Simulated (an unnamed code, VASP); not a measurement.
# Cross-check of BAs (BAs, zinc blende or diamond type, a = 4.533 A) between VASP and the unnamed code

Wanted: the spread between two codes on one cell, functional and k mesh. The cell is taken from a series of runs on this material, whose earlier steps may have relaxed, scaled, displaced or heated it; both programs get it as it stands.

Main program and level: unnamed code; plane waves, with VASP 6.6.1 beside it; PBEsol.

## (1) Starting point

Symmetry: F-43m, No. 216, cubic system. Conventional cell: a = 4.533 Å, b = 4.533 Å, c = 4.533 Å, α = 90.00°, β = 90.00°, γ = 90.00°. B has 4 As at 1.96 Å nearest. Nearest to As lie 4 B at 1.96 Å. Farther neighbours are not listed.

## (2) the unnamed code: single point, PBEsol

The unnamed code runs on its default PAW (the set named soft_2) files.

A single point takes one fixed geometry, so differences don't come from the geometry; what else differs is listed under the comparison.

The input, input.yaml:

```yaml
crystal:
  lattice:
    - [3.2053150391, 0.0, 0.0]
    - [0.0, 3.2053150391, 0.0]
    - [0.0, 0.0, 4.533]
  atoms:
    - { symbol: B, position: [0.0, 0.0, 0.0] }
    - { symbol: As, position: [0.5, 0.0, 0.25] }
    - { symbol: B, position: [0.5, 0.5, 0.5] }
    - { symbol: As, position: [0.0, 0.5, 0.75] }
kpoints:
  mp_grid: { grid: [8, 8, 6] }
hamiltonian:
  xc: pbesol
scf:
  occupations: { method: fixed }
  convergence: { dr2_threshold: 1.0e-09 }
output:
  transmission:
    leads: [[0, 0]]
    kpoints: [[0, 0], [0.5, 0], [0.5, 0.5], [0.25, 0]]
    e_range: [-1.92, 4.48]
    de: 0.16
```

Launch:

```console
dft run input.yaml --threads 2 --pin off --max-ram 4096MiB --backend cpu --events-out ev --progress --plain --runs-dir out
```

Numbers of over 12 decimals in the logs are rounded to 6 here.

The log of the run:

```text
Engine: dft, aarch64-unknown-linux-gnu
Pseudopotentials: kind: paw
Pseudopotential: B, paw, valence charge 3, recommended cutoff 420 eV (normal), B.paw
Pseudopotential: As, paw, valence charge 15, recommended cutoff 420 eV (normal), As.paw
Functional definition: PBEsol
  exchange = pbesol_x
  correlation = pbesol_c
Crystal: 4 atoms, lattice volume = 46.572 Å³
Basis set: ecut = 420 eV, 919 PW (Γ)
Bands: 22, of which v1, the nominal top of the filled ones, is band 18 counted from 1 (17 counted from 0)
Symmetry: 16 space group operations
Space group: F-43m (ITA 216), of the structure as read, at distance tolerance 3.6e-5 Å
k-points: 60 of 384 (time reversal used)
Non-local potential: B, projectors of the file, l = 0: 2, l = 1: 2, l = 2: 1
Non-local potential: As, projectors of the file, l = 0: 2, l = 1: 2, l = 2: 3, l = 3: 1
PAW form: soft (Blöchl's): semilocal exchange-correlation on the pseudo side does not see the compensation charge
PAW frozen core: B, regenerated for the run's functional, and the local potential with it (the file was generated under x = pbe(κ = 0.804, μ = 0.219515), c = pbe(β = 0.066725))
PAW frozen core: As, regenerated for the run's functional, and the local potential with it (the file was generated under x = pbe(κ = 0.804, μ = 0.219515), c = pbe(β = 0.066725))
PAW one-centre angular grid: B, 110 points (default); XC on 64 Gauss nodes
PAW one-centre angular grid: As, 590 points (default); XC on 64 Gauss nodes
Initial density: superposition of atomic densities (neutral atoms: chi_scale 0, normalization atom), corrected by the library's trained network
Initial wavefunctions: pseudopotential atomic-orbital guess
Functional: x = pbesol(κ = 0.804, μ = 0.123457), c = pbesol(β = 0.046)
SCF iter   1: F=—  HF=-9930.933554 eV  |F-HF|=—  |Δ(HF+E_count)|=         —  Δρ=4.84e-3  dr2=1.23e-2  ethr=1.77e-3  ⟨swp⟩=4.7  Hψ=5291  notcnv=0  defer=87
preconditioner: auto → none  [insulator: Δε(μ)=0.890 eV  Ē_g=11.546 eV  n_scr=14 (ndim 8)  ℏωp=21.8 eV  f_vac=0.000  ε∞_Penn≈4.6]
SCF iter   2: F=—  HF=-9930.928667 eV  |F-HF|=—  |Δ(HF+E_count)|=   4.89e-3  Δρ=1.07e-3  dr2=2.80e-4  ethr=3.41e-5  ⟨swp⟩=2.3  Hψ=2263  notcnv=0  defer=120
SCF iter   3: F=—  HF=-9930.928579 eV  |F-HF|=—  |Δ(HF+E_count)|=   8.79e-5  Δρ=5.03e-4  dr2=4.10e-5  ethr=7.79e-7  ⟨swp⟩=2.0  Hψ=2520  notcnv=0  defer=120
SCF iter   4: F=—  HF=-9930.928602 eV  |F-HF|=—  |Δ(HF+E_count)|=   2.33e-5  Δρ=2.11e-4  dr2=5.76e-6  ethr=1.14e-7  ⟨swp⟩=2.2  Hψ=1633  notcnv=0  defer=16
SCF iter   5: F=—  HF=-9930.928607 eV  |F-HF|=—  |Δ(HF+E_count)|=   5.11e-6  Δρ=9.10e-6  dr2=1.43e-8  ethr=1.60e-8  ⟨swp⟩=2.1  Hψ=1728  notcnv=0  defer=8
SCF iter   6: F=—  HF=-9930.928608 eV  |F-HF|=—  |Δ(HF+E_count)|=   6.05e-7  Δρ=1.30e-6  dr2=4.67e-10  ethr=2.78e-12  ⟨swp⟩=3.4  Hψ=4023  notcnv=0
SCF iter   7: F=-9930.928608 eV  HF=-9930.928608 eV  |F-HF|=3.64e-12  |Δ(HF+E_count)|=  5.49e-10  Δρ=1.93e-7  dr2=6.41e-12  ethr=1.30e-12  ⟨swp⟩=3.0  Hψ=3262  notcnv=0
SCF 1 converged in 7 iterations: F = -9930.928608 eV  dr2 = 6.41e-12
  greatest PAW one-centre occupation: 0.999 electrons in one spin orbital (limit 2), on the As atom at site 3 (counted from 0), in its partial waves of l = 2
transmission: 6 of 24 steps passed
transmission: 12 of 24 steps passed
transmission: 18 of 24 steps passed
transmission: 24 of 24 steps passed
SCF converged after 7 iterations
Free energy (F): -9930.928608 eV
Harris-Foulkes:  -9930.928608 eV  (|F-HF|=3.64e-12)
Internal energy: -9930.928608 eV  (E = F + TS)
E sigma→0 (E₀):  -9930.928608 eV
Fermi energy:    13.724575 eV
--- Per-component energies (eV) ---
  E_band       = -343.796669
  E_kinetic    = 318.822212
  E_local      = -3111.921397  (includes V_loc(G=0)·N_el)
  E_nonlocal   = -1310.072946
  E_hartree    = 1774.811862
  E_xc         = -226.944874
  E_vxc        = -242.172279  (∫ρ·V_xc dr)
  E_paw        = -3740.247500  (= ΣΔE_a)
  E_vpaw       = 451.924093  (= ΣTr[D̂ρ^β])
  E_aug_tail   = 0.000013  (compensation charges beyond the density's cutoff)
  E_ewald      = -3637.338258
  E_core_change = 1.962279  (= ΣΔE_core)
  E_smearing   = -0.000000  (= −TS)
  E_closure    = 0.000000  (closes the sum)
  Σ components = -9930.928608   (vs F -9930.928608, Δ=0.00e0)
--- Band table (eV; the first three rows and the last of 60) ---
  k-point 0: bands = [... 14 lower, 8.9318, 13.7244, 13.7246, 13.7246, 14.8575, 14.8889, 17.1854, 17.1855]
  k-point 1: bands = [... 14 lower, 9.1132, 12.9628, 12.9628, 13.0759, 14.6449, 15.5316, 16.7423, 18.1366]
  k-point 2: bands = [... 14 lower, 9.6511, 11.5128, 11.6777, 11.6777, 14.7874, 15.9454, 16.6830, 19.9725]
  k-point 59: bands = [... 14 lower, 7.1600, 7.1600, 7.4953, 7.4953, 18.9373, 18.9373, 20.5403, 20.5403]
--- Transmission ---
  basis      : 89 plane waves across, 6 finite elements along
  points     : 4, as listed
  energies   : 41 from -1.920000 to 4.480000 eV about the Fermi level, 0.160000 eV apart; the leads are filled to 0.460157 eV, and channels, transmission and decay are at 0.480000 eV
  crystal 0  : As2B2, at the sites [0, 0], period 4.5330 Å: whole cells are its period
    offset         : up to 0.0000 Å between an atom of the period and one for which it stands
    channels       : 0.000000e0 a spin
    conductance    : none, the energies end too early or step too widely for 300 K: set another output.transmission.e_range or a lower de, or, where they end at an eighth of basis.ecutwfc, a higher one
    slowest decay  : 0.1471 /Å at (0.0000, 0.0000)
```

The job ended after 18 s (2 threads of Arm Neoverse N1, shared host; peak memory 0.35 GiB).

Reading the cycles: dr2 is the Hartree energy of the density residual (eV), the measure of convergence; HF is the Harris–Foulkes estimate of the energy, which meets the free energy F at convergence.

## (3) VASP: single point, PBEsol

The same cell, functional and mesh now go to VASP, with its own data sets.

Lines of VASP's logs that name or quote its potential files are left out.

The input, INCAR:

```
SYSTEM = BAs
PREC = Accurate
ENCUT = 420
EDIFF = 1E-06
NELM = 120
ISMEAR = 0
SIGMA = 0.01
LREAL = .FALSE.
ALGO = Normal
GGA = PS
NBANDS = 14
LORBIT = 11
LWAVE = .FALSE.
LCHARG = .FALSE.
ISIF = 2
LASPH = .TRUE.
GGA_COMPAT = .FALSE.
EFERMI = MIDGAP
```

The input, POSCAR:

```
BAs
1.0
    3.2053150391      0.0000000000      0.0000000000
    0.0000000000      3.2053150391      0.0000000000
    0.0000000000      0.0000000000      4.5330000000
B As
2 2
Direct
    0.0000000000      0.0000000000      0.0000000000
    0.5000000000      0.5000000000      0.5000000000
    0.5000000000      0.0000000000      0.2500000000
    0.0000000000      0.5000000000      0.7500000000
```

The input, KPOINTS:

```
Automatic mesh
0
Gamma
8 8 6
0 0 0
```

The projector-augmented-wave data sets are B and As (PBE family, release 64).

Launch:

```console
mpirun -np 1 vasp_std
```

The log of the run:

```text
[banner, memory and clock lines left out]
running    1 mpi-ranks, on    1 nodes
 distrk:  each k-point on    1 cores,    1 groups
 distr:  one band on    1 cores,    1 groups

 POSCAR found type information on POSCAR B As
 POSCAR found :  2 types and       4 ions
|                                                                             |
|               ----> ADVICE to this user running VASP <----                  |
|                                                                             |
|     You enforced a specific xc type in the INCAR file but a different       |
|     [... a line on the potential file left out ...]
|     I HOPE YOU KNOW WHAT YOU ARE DOING!                                     |
|                                                                             |

 LDA part: xc-table for (Slater+PW92), standard interpolation
 POSCAR, INCAR and KPOINTS ok, starting setup
 FFT: planning ... GRIDC
 FFT: planning ... GRID_SOFT
 FFT: planning ... GRID
 WAVECAR not read
 entering main loop
       N       E                     dE             d eps       ncg     rms          rms(c)
DAV:   1     0.346270613267E+02    0.34627E+02   -0.61619E+03  1680   0.864E+02
DAV:   2    -0.232527085145E+02   -0.57880E+02   -0.53198E+02  2366   0.153E+02
DAV:   3    -0.256353674421E+02   -0.23827E+01   -0.23655E+01  2220   0.306E+01
DAV:   4    -0.256479086580E+02   -0.12541E-01   -0.12539E-01  1926   0.243E+00
DAV:   5    -0.256480088992E+02   -0.10024E-03   -0.10024E-03  2142   0.191E-01    0.859E+00
DAV:   6    -0.239893560874E+02    0.16587E+01   -0.21857E+00  1962   0.926E+00    0.432E+00
DAV:   7    -0.237608704233E+02    0.22849E+00   -0.55525E-01  2148   0.448E+00    0.143E+00
DAV:   8    -0.237381194758E+02    0.22751E-01   -0.33916E-02  1950   0.127E+00    0.208E-01
DAV:   9    -0.237380931863E+02    0.26289E-04   -0.19220E-03  2040   0.302E-01    0.831E-02
DAV:  10    -0.237381679156E+02   -0.74729E-04   -0.23321E-04  2016   0.891E-02    0.209E-02
DAV:  11    -0.237381774693E+02   -0.95537E-05   -0.10115E-05  2106   0.242E-02    0.209E-02
DAV:  12    -0.237381760330E+02    0.14364E-05   -0.21184E-06  1528   0.886E-03    0.152E-03
DAV:  13    -0.237381760975E+02   -0.64524E-07   -0.30881E-07  1086   0.359E-03
   1 F= -.23738176E+02 E0= -.23738176E+02  d E =0.000000E+00
```

Hardware: 1 MPI rank of AMD EPYC 9R45 (Zen 5), shared host.

From OUTCAR (step 3):

```text
ion  position               nearest neighbor table
   1  0.000  0.000  0.000-   3 1.96   4 1.96   4 1.96   3 1.96
   2  0.500  0.500  0.500-   3 1.96   4 1.96   3 1.96   4 1.96
   3  0.500  0.000  0.250-   1 1.96   2 1.96   2 1.96   1 1.96
   4  0.000  0.500  0.750-   1 1.96   2 1.96   1 1.96   2 1.96

  LATTYP: Found a simple tetragonal cell.
 ALAT       =     3.2053150391
 C/A-ratio  =     1.4142135624

 Subroutine GETGRP returns: Found  8 space group operations
 (whereof  8 operations were pure point group operations)

The static configuration has the point symmetry D_2d.

 Found     60 irreducible k-points:

   k-points           NKPTS =     60   k-points in BZ     NKDIM =     60   number of bands    NBANDS=     14

   dimension x,y,z NGX =    24 NGY =   24 NGZ =   30
   dimension x,y,z NGXF=    48 NGYF=   48 NGZF=   60

   ENCUT  =  420.0 eV  30.87 Ry    5.56 a.u.   5.36  5.36  7.57*2*pi/ulx,y,z

   NELECT =      16.0000    total number of electrons

 k-points in reciprocal lattice and weights: Automatic mesh
   0.00000000  0.00000000  0.00000000       0.003
   0.12500000  0.00000000  0.00000000       0.010
   0.25000000  0.00000000  0.00000000       0.010
   0.37500000  0.00000000  0.00000000       0.010
   0.50000000  0.00000000  0.00000000       0.005
   0.12500000  0.12500000  0.00000000       0.010
   0.25000000  0.12500000  0.00000000       0.021
   0.37500000  0.12500000  0.00000000       0.021
   0.50000000  0.12500000  0.00000000       0.010
[...]
0.50000000  0.37500000  0.50000000       0.010
   0.50000000  0.50000000  0.50000000       0.003

 average (electrostatic) potential at core
       1 -24.9101       2 -24.9101       3 -46.9082       4 -46.9082

 E-fermi :   8.3509

 k-point     1 :       0.0000    0.0000    0.0000
  band No.  band energies     occupation
    ...
      4       3.0912      2.00000
      5       3.0912      2.00000
      6       7.8965      2.00000
      7       7.8966      2.00000
      8       7.8966      2.00000
      9       9.0116      0.00000
     10       9.0527      0.00000
     11      11.3556      0.00000
     12      11.3557      0.00000
     13      11.3557      0.00000
    ...

 k-point     2 :       0.1250    0.0000    0.0000
  band No.  band energies     occupation
    ...
      4       2.0548      2.00000
      5       3.2697      2.00000
      6       6.5834      2.00000
      7       6.9720      2.00000
      8       7.7751      2.00000
      9       9.2077      0.00000
     10      10.6145      0.00000
     11      11.5604      0.00000
     12      11.7404      0.00000
     13      12.2178      0.00000
    ...

 k-point     3 :       0.2500    0.0000    0.0000
  band No.  band energies     occupation
    ...
      4       0.7589      2.00000
      5       3.7899      2.00000
      6       4.3932      2.00000
      7       5.2010      2.00000
      8       7.3552      2.00000
      9       9.7318      0.00000
     10      12.1702      0.00000
     11      12.3327      0.00000
     12      13.2710      0.00000
     13      13.7585      0.00000
    ...

  Total        8.8997607      8.8997607      8.8826310      0.0000000     -0.0000000      0.0000000
  in kB      306.1693754    306.1693754    305.5800798      0.0000000     -0.0000000      0.0000000
  external PRESSURE =     305.9729436 kB  Pullay stress =       0.0000000 kB

  energy-cutoff  :      420.00
  volume of cell :       46.57
      direct lattice vectors                 reciprocal lattice vectors
     3.205315039  0.000000000  0.000000000     0.311981814  0.000000000  0.000000000
     0.000000000  3.205315039  0.000000000     0.000000000  0.311981814  0.000000000
     0.000000000  0.000000000  4.533000000     0.000000000  0.000000000  0.220604456

 POSITION                                       TOTAL-FORCE (eV/Angst)
 -----------------------------------------------------------------------------------
      0.00000      0.00000      0.00000        -0.000000      0.000000      0.000000
      1.60266      1.60266      2.26650         0.000000     -0.000000     -0.000000
      1.60266      0.00000      1.13325         0.000000     -0.000000      0.000000
      0.00000      1.60266      3.39975         0.000000     -0.000000      0.000000
 -----------------------------------------------------------------------------------
    total drift:                                0.000000      0.000000      0.000000

  FREE ENERGIE OF THE ION-ELECTRON SYSTEM (eV)
  ---------------------------------------------------
  free  energy   TOTEN  =       -23.7381760975 eV

  energy  without entropy=      -23.7381760975  energy(sigma->0) =      -23.73817610

 total charge
# of ion       s       p       d       tot
------------------------------------------
    1        0.683   1.359   0.000   2.042
    2        0.683   1.359   0.000   2.042
    3        1.176   1.802   0.124   3.102
    4        1.176   1.802   0.124   3.102
--------------------------------------------------
tot          3.718   6.322   0.248  10.289

[... 3 further parts left out ...]
```

The run ends at a pressure of 30.60 GPa.

## (4) Side by side

Known differences besides the potentials themselves: fixed occupations in the unnamed code, narrow Gaussian smearing in VASP; the data sets hold 36 valence electrons in the unnamed code (on its default PAW (the set named soft_2) files) and 16 in VASP; the unnamed code makes its cores anew for this functional, VASP keeps those of its PBE data sets. Total energies have different zeros and are not compared.

Compared:

```csv
quantity,unnamed code,VASP,difference
gap on the k mesh (eV),0.920,0.909,+0.012
```

A gap on the mesh is an upper bound, since the band edges may lie between its points.

## (5) What came out

| Quantity | Value |
| --- | --- |
| difference in gap on the k mesh (single point, PBEsol) | 0.012 eV |

The difference in gap on the k mesh is 0.012 eV (single point, PBEsol), within the 0.08 eV picked in this series as the mark of a large difference. The data sets hold unlike numbers of valence electrons (36 in the unnamed code and 16 in VASP), so part of the differences may come from the potentials. Such differences can come from data sets, numerical settings and the points named under the comparisons, not from the functional's error against experiment.

[Lines on the potential files, build, host, timing and source positions are cut from VASP's logs without a mark.]

[Logs are printed without paths, hosts, clocks, repeated set-up lines and the standing remarks that a program may print on its own settings, such as how far it seeks lower states.]

[Hosts, paths, dates, database ids (printed as entryN), source tags and the programs' standing remarks are cut or masked in the printed files.]

[VASP runs that did not converge can be left out without a line of their own.]
